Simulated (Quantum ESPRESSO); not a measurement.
TePd:

```
Pd Te
1.0
     3.63109    0.00000    0.00000
     0.00000    3.63109    0.00000
     0.00000    0.00000    3.63109
Pd Te
1 1
Direct
  0.00000 0.00000 0.00000
  0.50000 0.50000 0.50000
```

Measurements of this composition are mostly on another form, of space group No. 194.

Base run:

| Quantity | Value |
| --- | --- |
| Program | Quantum ESPRESSO 7.5 |
| Functional | PBEsol |
| Potentials or basis | unnamed-code NC SR PBE |
| Cutoff | 1116 eV |
| Density cutoff | 4463 eV |
| k mesh | 5 × 5 × 5 |
| Occupations | gaussian, width 0.05 eV |
| Spin | collinear spin, ferromagnetic start |
| Starting moments | [2.0, 0.0] μB |
| Hubbard terms | Pd d U = 4 eV |

Its results: band gap on the k mesh none (metal or under the smearing width); pressure -14.2 GPa; net moment 0.01 μB per cell.

Q: After a change of settings the same cell gave: band gap on the k mesh none (metal or under the smearing width); pressure -8.0 GPa; net moment 0.02 μB per cell. Which change was it?
A. functional from PBEsol to PBE
B. functional from PBEsol to RPBE
C. functional from PBEsol to LDA
D. functional from PBEsol to PW91

A: B.

RPBE binds less tightly than PBEsol, so the same cell stands under more pressure.

Caveats: the potentials were made for another functional, which shifts forces and pressure; the U is typed as a test and isn't derived for this compound.

Timing: 6 timed runs behind this (inputs of 2 atoms) needed 21 to 30 s of wall time each (median 24 s), on 2 MPI ranks of Intel Xeon at 2.7 GHz. Of these: RPBE+U single point, 21 s; PBE+U single point, 23 s; LDA+U single point, 26 s; PBEsol+U single point, 30 s; PW91+U single point, 30 s. The times give a sense of scale, and aren't a controlled comparison. The hosts were shared, so the times are rough.
